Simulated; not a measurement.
Put Ag₂F in P6/mmm (No. 191): Ag on 2e; F on 1b.

Method: DFT PBE, scalar-relativistic, plane waves, PAW. Cutoff 420 eV, Γ-centred mesh, Gaussian smearing, no spin polarisation.

Energies over the elements count from the elements' standard structures at the same level (F₂ as a molecule), with no fitted energy shifts.

Question: Predict the relaxed structure.

Answer:

Space group P6/mmm (No. 191). a = 2.958 Å, b = 2.958 Å, c = 6.849 Å, α = 90.00°, β = 90.00°, γ = 120.00°
| atom | site | symmetry | x | y | z |
| --- | --- | --- | --- | --- | --- |
| Ag | 2e | 6mm | 0.0000 | 0.0000 | 0.1922 |
| F | 1b | 6/mmm | 0.0000 | 0.0000 | 0.5000 |

Around Ag lie 1 F at 2.11 Å, 1 Ag at 2.63 Å and 6 Ag at 2.96 Å; F is surrounded by 2 Ag at 2.11 Å. Another local minimum with the same sites may exist.

Question: Where does its energy lie, and is it a metal?

Answer: The energy over the elements is −0.48 eV/atom. The gap on the 18×18×8 mesh of the 3-atom cell is 0 eV (a metal). A negative formation energy is needed for stability but isn't enough: competing phases decide.

The last run used Gaussian smearing of 0.10 eV. An odd number of electrons in the primitive cell allows no gap without spin; a larger cell or a magnetic state could open one. Symmetry constrained the relaxation, so the result can be a saddle point.

Wall-clock times with 3 atoms in the input, where recorded: PBE single point (3 runs), 2 to 7.1 s each; PBE cell relaxation (2 runs), 20 to 60 s each. They ran on one thread of Arm Neoverse V1. This isn't a like-for-like benchmark. The hosts were shared, so the times are rough. The program was a development build.
